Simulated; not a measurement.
**Cd4Te3Se: rattling a relaxed structure**

The structure comes from a generated guess, relaxed at this level; another structure or a mixture of phases may lie lower.

Level of theory: DFT PBE, scalar-relativistic, plane waves, PAW. Plane waves to 420 eV, a k mesh through Γ of 8×6×6 on the computed 8-atom cell and Gaussian smearing (0.02 eV); no spin polarisation.

The cell below (8 atoms, space group Amm2 (No. 38)) is relaxed within its symmetry.

```
Cd Te Se
1.0
     4.60967    0.00000    0.00000
     0.00000    4.60886    6.50603
     0.00000   -4.60886    6.50603
Cd Te Se
4 3 1
Cartesian
  0.0000 2.2079 3.1972
  0.0000 -2.2079 3.1972
  2.3048 0.0000 0.1123
  2.3048 0.0000 6.5022
  0.0000 0.0000 8.1496
  2.3048 2.3171 4.8784
  2.3048 -2.3171 4.8784
  0.0000 0.0000 1.6149
```

For the test it was strained at random (σ = 1.5 % a component), the atoms were moved at random (σ = 0.05 Å), and all was relaxed again on a coarse 4×2×2 mesh (in the run’s order of axes) with 0.10 eV smearing, with no symmetry imposed.

These runs have no spin–orbit coupling, which can matter for Te.

Question: Does it come back?

Answer: It returns, within 1 meV/atom of the unmoved cell on that mesh and with the same symmetry when read at 0.1 Å (C2 at 0.01 Å, so small strains and shifts remain). No instability shows in this cell; modes of other wave vectors, which need another repeat, aren't tested.

Wall times with 8 atoms in the input, where recorded: PBE single point, 1.9 s; PBE cell relaxation (2 runs), 14 to 37 s each. They ran on 4 threads of AMD EPYC 9R45 (Zen 5). Launch command: `dft run input.yaml --threads 4 --pin off --max-ram 8192MiB --backend cpu --events-out ev --progress --plain --runs-dir out`. This isn't a like-for-like benchmark. The hosts were shared with other jobs. The program was a development build.
